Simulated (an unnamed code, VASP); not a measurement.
## MgS: VASP beside the unnamed code

```
CELL_PARAMETERS angstrom
0.00000 2.79693 2.79693
2.79693 0.00000 2.79693
2.79693 2.79693 0.00000
ATOMIC_POSITIONS crystal
Mg 0.00000 0.00000 0.00000
S 0.25000 0.25000 0.25000
```

The cell comes from a database or a generator and needn't be the stable form of this composition.

Alike in both runs: functional LDA; k mesh 8 × 8 × 8; occupations gaussian, width 0.02 eV; no spin polarisation.

The unnamed code relaxed the structure, and its values are those at the end. VASP's run is a single point on that final structure, the one shown.

```csv
,VASP,unnamed code
version,VASP 6.6.1,unnamed code
potentials or method,"VASP PAW LDA potentials, release 64 (Mg, S)","scalar-relativistic, plane waves, PAW"
plane-wave cutoff (eV),520,420
valence electrons in the cell,8,16
```

The unnamed code gave:

* gap on the k mesh at the Fermi level (eV): 3.37
* least direct gap on the mesh (eV): 3.37
* pressure (GPa): 0.0

Task: Estimate VASP's values.

Result: gap on the k mesh at the Fermi level (eV): 3.38; least direct gap on the mesh (eV): 3.38; pressure (GPa): -0.3.

The two sets of potentials don't hold the same shells in valence.

A k mesh can miss the band edges. LDA gaps usually lie below the measured ones, often by a third to a half.

Run times:

|  | VASP | unnamed code |
| --- | --- | --- |
| wall time | not given | 3.1 s |
| run on | 1 core | 4 threads |
| processor | Intel Xeon 6975P-C (Granite Rapids) | Intel Xeon at 2.7 GHz |
| launch command | `mpirun -np 1 vasp_std > vasp.out` | `dft run input.yaml --threads 4 --pin off --max-ram 8192MiB --backend cpu --events-out ev --progress --plain --runs-dir out` |

Each time is that of a single run on a host shared with other jobs, which can slow it. The unnamed code's time covers its whole relaxation, of 5 steps. The unnamed code was a development build.
